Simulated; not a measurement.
# ZrGe: the cost of one run

Program: an electronic-structure code. Level of theory: DFT, PBE, no spin polarisation, plane waves, PAW. These are calculated values, not measurements.

## 1. The structure

Cell: a = 3.846 Å, b = 3.845 Å, c = 3.815 Å, α = 60.20°, β = 59.36°, γ = 59.61°. Nearest neighbours (Å): Ge1: 6 Zr at 2.57 to 2.86; Zr2: 6 Ge at 2.57 to 2.86.

As a file:

```
CELL_PARAMETERS angstrom
0.01542 2.71923 2.72012
2.70117 -0.00120 2.73675
2.68016 2.71484 0.01981
ATOMIC_POSITIONS crystal
Ge 0.01961 0.98810 0.00557
Zr 0.53137 0.49318 0.54352
```

The first density is read from a saved solution for the starting cell.

## 2. Relaxing

Input file input.yaml:

```yaml
crystal:
  lattice:
    - [0.015424, 2.719229, 2.720125]
    - [2.701173, -0.001203, 2.736753]
    - [2.680158, 2.714842, 0.019811]
  atoms:
    - { symbol: Ge, position: [0.01961, 0.988097, 0.005574] }
    - { symbol: Zr, position: [0.531374, 0.493185, 0.543518] }
kpoints:
  mp_grid: { grid: [6, 6, 6], shift: [0.5, 0.0, 0.0] }
magnetization:
  spin_polarized: false
scf:
  occupations: { method: fermi_dirac }
  lower_state_search: "off"
hamiltonian:
  pseudopotentials: { kind: paw }
  xc: pbe
basis:
  ecutwfc: 420
  fft_grid_basis: typed
relax:
  max_steps: 60
  f_tol: 0.03
output:
  forces: true
  stress: true
  eigenvalues: true
  bader: true
  populations: true
  elf: true
  write_potential: true
  volumetric_format: npy
  dos:
    e_range: [-12, 8]
    de: 0.05
    projected: { site_lists: { Ge: [Ge], Zr: [Zr] } }
  write_density: true
checkpoint:
  read: saved_state
```

On the command line:

```bash
> dft run input.yaml --threads 2 --pin off --max-ram 4096MiB --backend cpu --events-out ev --progress --plain --runs-dir out
```

Q: Estimate wall time and peak memory on 2 threads of Arm Neoverse N1, shared host.

About 48 s, with a peak of 0.47 GiB.
